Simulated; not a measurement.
**Strain and the gap of PbI2 (CdI2 type)**

PbI2 in the CdI2 structure, relaxed with r2SCAN+rVV10. Space group P-3m1 (No. 164), trigonal; conventional cell a = 4.564 Å, c = 7.048 Å, 42.38 Å³ an atom. Pb has 6 I at 3.24 Å; I has 3 Pb at 3.24 Å.

The axes x, y and z are those of this cell:
```
Pb I
1.0
     4.56408    0.00000    0.00000
    -2.28204    3.95261    0.00000
     0.00000    0.00000    7.04751
Pb I
1 2
Direct
  0.00000 0.00000 0.00000
  0.33333 0.66667 0.26671
  0.66667 0.33333 0.73329
```

Unstrained: PBE gives a direct gap of 2.231 eV at A. r2SCAN gives a direct gap of 2.626 eV at A. The HSE06 gap is direct at A: 2.934 eV. Meshes: PBE 6×6×4, r2SCAN 6×6×4, HSE06 6×6×4. Strains are changes of length per length, and xy shears are angles. After each strain the atoms were relaxed again with r2SCAN+rVV10 within the symmetry that the strain leaves, so tilts or polar shifts that break it weren't tested; points keep the names that they have in the unstrained zone. (Simulation; spin polarisation is off.)

Changes of the least gap in eV (an overlap counts as a negative gap):

| strain | volume change (%) | space group | PBE | r2SCAN | HSE06 |
| --- | --- | --- | --- | --- | --- |
| uniaxial -3.0 % along x | -3.0 | C2/m | -0.042 | -0.040 | – |
| xy shear, engineering strain (angle) +2.5 % | 0.0 | P-1 | -0.011 | -0.013 | – |
| isotropic +1.5 % on every length | +4.6 | P-3m1 | +0.071 | +0.069 | – |
| epitaxial -1.5 % in the xy plane, free normal strain +1.39 % | -1.6 | P-3m1 | +0.023 | +0.032 | – |

Uniaxial -3.0 % along x, other directions held. r2SCAN: the gap goes from 2.626 to 2.586 eV (-0.040 eV). Stress change with PBE, compression positive: xx +0.93, yy +0.35, zz +0.37, yz -0.11 GPa.

Xy shear, engineering strain (angle) +2.5 %. r2SCAN: the gap goes from 2.626 to 2.613 eV (-0.013 eV). Stress change with PBE, compression positive: xx 0.00, yy +0.01, zz 0.00, xy -0.23, xz +0.10 GPa.

Isotropic +1.5 % on every length. r2SCAN: the gap goes from 2.626 to 2.695 eV (+0.069 eV). Stress change with PBE, compression positive: xx -0.65, yy -0.65, zz -0.48 GPa. For r2SCAN, dE_g/d ln V = 1.5 eV over this step.

Epitaxial -1.5 % in the xy plane, free normal strain +1.39 %. r2SCAN: the gap goes from 2.626 to 2.658 eV (+0.032 eV). Stress change with PBE, compression positive: xx +0.46, yy +0.46, zz +0.06 GPa.

Spin-orbit coupling is left out; in compounds of Pb, Bi, Tl or Hg it can lower a gap by up to about 1 eV, split its edges or invert the bands.

Wall times with 3 atoms in the input: PBE single point (5 runs), 6.3 to 20 s each; r2SCAN single point (5 runs), 13 to 37 s each; HSE06 single point, 7.9 min. They ran on 2 threads of Arm Neoverse N1. Launch command: `dft run input.yaml --threads 2 --pin off --max-ram 2211MiB --backend cpu --events-out ev --progress --plain --runs-dir out`. The times give a sense of scale, and aren't a controlled comparison. The hosts were shared, so the times are rough. The program was a development build.
